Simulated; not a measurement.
## SnH2C: a layer's gap in an electric field

A free-standing slab of SnH2C, 4 atoms in a cell of 3.588 × 3.588 Å, 3.50 Å thick (chair type), built from a prototype, its stability not tested in these runs. The program: PBE+D3(BJ), PAW, 420 eV, 9×9×1 mesh. A field x is applied in the vacuum along the normal, atoms held; the gap is the least over mesh and band path.

```
x (V/Å) gap y (eV)
  -0.20       2.165
   0.10       2.246
   0.20       2.263
   0.35           ?
```

Fit y = E0 + c1 x + c2 x² to the other rows, say what c1 and c2 tell, and predict the missing gap.

As many rows as coefficients, so the curve passes through them. y = 2.2240 + 0.24500 x − 0.25000 x². The linear term, 0.245 eV per V/Å, needs a layer whose two sides differ, so that the two edge states have their centres apart along the normal; the quadratic term, -0.25 eV per (V/Å)², is the second-order Stark shift of the two edges, less one from the other; with three rows at these digits it is good to about 0.03. At x = 0.35 the fit asked for gives 2.279 eV. The run gave 2.282 eV, so the fit is 0.003 eV too low, a small miss on the scale of the series. The form still works here, 37 % of the fitted range beyond its end.

Semilocal functionals give gaps under the measured ones; changes of the gap mostly carry over better.

Cost: 4 timed runs behind this (PBE+D3(BJ) single point; inputs of 4 atoms) took 16 to 17 s of wall time each, on one thread (processor not recorded). The program was a development build.
